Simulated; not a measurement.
Method: DFT PBE, scalar-relativistic, plane waves, PAW. All cells share a 420 eV cutoff and Γ-centred k meshes spaced at most about 0.3 Å⁻¹ (about 0.25 or finer for metals, 2π included). No spin polarisation.

Temperature and zero-point effects are left out.

Problem. Order these relaxed structures of Sc3BP2 by energy, lowest first, with the energy over the lowest of them.
1.

Space group R-3m:H (No. 166). a = 6.551 Å, b = 6.551 Å, c = 8.715 Å, α = 90.00°, β = 90.00°, γ = 120.00°
| atom | site | symmetry | x | y | z |
| --- | --- | --- | --- | --- | --- |
| Sc | 9d | .2/m | 0.3333 | 0.1667 | 0.1667 |
| B | 3a | -3m | 0.0000 | 0.0000 | 0.0000 |
| P | 6c | 3m | 0.3333 | 0.6667 | 0.0409 |

2.

Space group Cmmm (No. 65). a = 6.759 Å, b = 9.635 Å, c = 3.912 Å, α = 90.00°, β = 90.00°, γ = 90.00°
```tsv
atom	site	symmetry	x	y	z
Sc	4i	m2m	0.5000	0.2342	0.0000
Sc	2d	mmm	0.0000	0.0000	0.5000
B	2b	mmm	0.5000	0.0000	0.0000
P	4f	..2/m	0.2500	0.2500	0.5000
```

Solution. 1 (0 meV/atom), 2 (505 meV/atom). Cell 1 holds P–P pairs (shortest 2.19 Å); in cell 2 the shortest P–P distance is 3.38 Å. Both come from invented guesses. Shaken at random and relaxed again, cell 2 falls into a cell with space group P1 (No. 1), 0.74 eV/atom lower and the lowest form computed, so it is a saddle point or a shallow minimum.

Cells without such a test can be saddle points. Some structure types and database cells were kept out of the candidates from the start, so a known form may be missing.
